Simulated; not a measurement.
input.yaml

```yaml
crystal:
  lattice:
    - [0.0, 2.3774557369, 2.3774557369]
    - [2.3774557369, 0.0, 2.3774557369]
    - [2.3774557369, 2.3774557369, 0.0]
  atoms:
    - { symbol: Ce, position: [0.0, 0.0, 0.0] }
hamiltonian:
  xc: pbe
  pseudopotentials:
    kind: paw_fr
    paw:
      Ce: "pseudopotentials/Ce.paw"
basis:
  ecutwfc: 420
  fft_grid_basis: typed
kpoints:
  mp_grid: { grid: [11, 11, 11], shift: [0, 0, 0] }
magnetization:
  noncollinear: true
  spin_orbit: true
scf:
  occupations: { method: fermi_dirac, width: 0.1 }
```

Terminal output

```
band count auto-derived: 32 (N_el = 12.0; filled up to band 12; 20 by the electrons, moments and atoms)
Engine: dft, aarch64-unknown-linux-gnu
Pseudopotentials: kind: paw_fr
Pseudopotential: Ce, paw_fr, valence charge 12, recommended cutoff 420 eV (normal) 
Functional definition: PBE
  parameter kappa = 0.804
  parameter beta = 0.06672455060314922
  exchange = pbe_x(kappa = kappa, mu = beta*pi^2/3)
  correlation = pbe_c(beta = beta)
non-collinear run that drives no moment, with spin-orbit: no starting moment large enough to seed its density (crystal.atoms[].spin), no starting occupations that ask for one, no magnetisation constraint and no magnetic field, so the semilocal B_xc is pinned to zero
Crystal: 1 atoms, lattice volume = 26.876 Å³
Basis set: ecut = 420 eV, 531 PW (Γ)
Bands: 32, of which v1, the nominal top of the filled ones, is band 12 counted from 1 (11 counted from 0)
Symmetry: 48 space group operations + 48 with time reversal
Magnetic group: BNS 225.117 (UNI 1619), of the structure as read, at distance tolerance 3.0e-5 Å
k-points: 56 of 1331
Projection manifold: j_resolved (fully-relativistic pseudo-atomic orbitals)
Non-local potential: Ce, projectors of the file, l = 0: 3, l = 1: 4, l = 2: 4, l = 3: 6
PAW form: soft (Blöchl's): semilocal exchange-correlation on the pseudo side does not see the compensation charge
PAW one-centre angular grid: Ce, 590 points (default); XC on 64 Gauss nodes
Initial density: superposition of atomic densities (chi_scale 0.1, normalization cell)
Initial wavefunctions: pseudopotential atomic-orbital guess
Functional: x = pbe(κ = 0.804, μ = 0.2195149727645171), c = pbe(β = 0.06672455060314922)
SCF iter   1: F=—  HF=-6585.364120 eV  |F-HF|=—  |Δ(HF+E_count)|=         —  Δρ=2.55e-1  dr2=1.13e1  dr2_m=0.00e0 (ungated)  ethr=3.10e-3  |M|=0.00e0 ∫|m|=0.00e0 μB  |m|>n=0.0e0 m-floor=0.0e0 τ_xc=0.0e0  β_m=0.30  ⟨swp⟩=5.5  Hψ=4721  notcnv=0  defer=4
SCF iter   2: F=—  HF=-6582.413323 eV  |F-HF|=—  |Δ(HF+E_count)|=    2.95e0  Δρ=1.64e-1  dr2=4.36e0  dr2_m=0.00e0 (ungated)  ethr=3.10e-3  |M|=0.00e0 ∫|m|=0.00e0 μB  |m|>n=0.0e0 m-floor=0.0e0 τ_xc=0.0e0  β_m=0.51  ⟨swp⟩=4.2  Hψ=2185  notcnv=0  defer=546
SCF iter   3: F=—  HF=-6584.178063 eV  |F-HF|=—  |Δ(HF+E_count)|=    1.76e0  Δρ=3.88e-1  dr2=3.58e1  dr2_m=0.00e0 (ungated)  ethr=3.10e-3  |M|=0.00e0 ∫|m|=0.00e0 μB  |m|>n=0.0e0 m-floor=0.0e0 τ_xc=0.0e0  β_m=0.76  ⟨swp⟩=4.2  Hψ=3093  notcnv=0  defer=40  recentre
SCF iter   4: F=—  HF=-6582.016871 eV  |F-HF|=—  |Δ(HF+E_count)|=    2.16e0  Δρ=1.02e-1  dr2=2.44e0  dr2_m=0.00e0 (ungated)  ethr=3.10e-3  |M|=0.00e0 ∫|m|=0.00e0 μB  |m|>n=0.0e0 m-floor=0.0e0 τ_xc=0.0e0  β_m=0.67  ⟨swp⟩=4.0  Hψ=2520  notcnv=0  defer=72
SCF iter   5: F=—  HF=-6582.341456 eV  |F-HF|=—  |Δ(HF+E_count)|=   3.25e-1  Δρ=1.23e-1  dr2=3.56e0  dr2_m=0.00e0 (ungated)  ethr=3.10e-3  |M|=0.00e0 ∫|m|=0.00e0 μB  |m|>n=0.0e0 m-floor=0.0e0 τ_xc=0.0e0  β_m=0.84  ⟨swp⟩=3.1  Hψ=1900  notcnv=0  defer=38
SCF iter   6: F=—  HF=-6581.752619 eV  |F-HF|=—  |Δ(HF+E_count)|=   5.89e-1  Δρ=7.11e-2  dr2=1.20e0  dr2_m=0.00e0 (ungated)  ethr=3.10e-3  |M|=0.00e0 ∫|m|=0.00e0 μB  |m|>n=0.0e0 m-floor=0.0e0 τ_xc=0.0e0  β_m=0.66  ⟨swp⟩=4.0  Hψ=2135  notcnv=0  defer=38
SCF iter   7: F=—  HF=-6581.542524 eV  |F-HF|=—  |Δ(HF+E_count)|=   2.10e-1  Δρ=1.32e-2  dr2=4.06e-2  dr2_m=0.00e0 (ungated)  ethr=3.10e-3  |M|=0.00e0 ∫|m|=0.00e0 μB  |m|>n=0.0e0 m-floor=0.0e0 τ_xc=0.0e0  β_m=0.83  ⟨swp⟩=3.8  Hψ=1913  notcnv=0  defer=36
SCF iter   8: F=—  HF=-6581.541459 eV  |F-HF|=—  |Δ(HF+E_count)|=   1.07e-3  Δρ=1.23e-2  dr2=3.56e-2  dr2_m=0.00e0 (ungated)  ethr=3.39e-4  |M|=0.00e0 ∫|m|=0.00e0 μB  |m|>n=0.0e0 m-floor=0.0e0 τ_xc=0.0e0  β_m=0.73  ⟨swp⟩=1.0  Hψ=948  notcnv=0  defer=36
SCF iter   9: F=—  HF=-6581.536567 eV  |F-HF|=—  |Δ(HF+E_count)|=   4.89e-3  Δρ=3.02e-4  dr2=2.17e-5  dr2_m=0.00e0 (ungated)  ethr=2.97e-4  |M|=0.00e0 ∫|m|=0.00e0 μB  |m|>n=0.0e0 m-floor=0.0e0 τ_xc=0.0e0  β_m=0.73  ⟨swp⟩=2.0  Hψ=1142  notcnv=0  defer=36
SCF iter  10: F=—  HF=-6581.536583 eV  |F-HF|=—  |Δ(HF+E_count)|=   1.55e-5  Δρ=9.44e-5  dr2=2.37e-6  dr2_m=0.00e0 (ungated)  ethr=1.81e-7  |M|=0.00e0 ∫|m|=0.00e0 μB  |m|>n=0.0e0 m-floor=0.0e0 τ_xc=0.0e0  β_m=0.77  ⟨swp⟩=2.1  Hψ=1469  notcnv=0  defer=36
SCF iter  11: F=—  HF=-6581.536583 eV  |F-HF|=—  |Δ(HF+E_count)|=   1.73e-7  Δρ=5.42e-5  dr2=6.34e-7  dr2_m=0.00e0 (ungated)  ethr=1.97e-8  |M|=0.00e0 ∫|m|=0.00e0 μB  |m|>n=0.0e0 m-floor=0.0e0 τ_xc=0.0e0  β_m=0.83  ⟨swp⟩=2.1  Hψ=1146  notcnv=0  defer=36
SCF iter  12: F=-6581.536583 eV  HF=-6581.536583 eV  |F-HF|=2.23e-8  |Δ(HF+E_count)|=   7.87e-8  Δρ=1.12e-5  dr2=2.28e-8  dr2_m=0.00e0 (ungated)  ethr=8.33e-10  |M|=0.00e0 ∫|m|=0.00e0 μB  |m|>n=0.0e0 m-floor=0.0e0 τ_xc=0.0e0  ⟨swp⟩=3.9  Hψ=3131  notcnv=0
SCF 1 converged in 12 iterations: F = -6581.536583 eV  dr2 = 2.28e-8
SCF converged after 12 iterations
Magnetization: |M| = 0.0000 μB,  M = (+0.0000, +0.0000, +0.0000) μB
Absolute magnetization: 0.0000 μB (∫|m|)
  site 0: m = (+0.0000, +0.0000, +0.0000) μB, |m| = 0.0000 μB  (R = 1.39 Å)
Free energy (F): -6581.536583 eV
Harris-Foulkes:  -6581.536583 eV  (|F-HF|=2.23e-8)
Internal energy: -6581.437383 eV  (E = F + TS)
E sigma→0 (E₀):  -6581.486983 eV
Entropy (-TS):   -0.099199 eV (-99.199 meV/atom)
Fermi energy:    16.095426 eV
--- Per-component energies (eV) ---
  E_band       = 17.493762
  E_kinetic    = 373.950496
  E_local      = -310.982262  (includes V_loc(G=0)·N_el)
  E_nonlocal   = -41.459263
  E_hartree    = 105.032322
  E_xc         = -224.027222
  E_vxc        = -249.074184  (∫ρ·V_xc dr)
  E_paw        = -5484.255037  (= ΣΔE_a)
  E_vpaw       = 34.996524  (= ΣTr[D̂ρ^β])
  E_aug_tail   = 0.000000  (compensation charges beyond the density's cutoff)
  E_ewald      = -999.696418
  E_smearing   = -0.099199  (= −TS)
  E_closure    = 0.000000  (closes the sum)
  Σ components = -6581.536583   (vs F -6581.536583, Δ=0.00e0)
```

Open f shells have many self-consistent states, so the state found may not be the lowest.

Timing: the run behind this took 4.8 s on 4 threads (processor not recorded). The program was a development build.
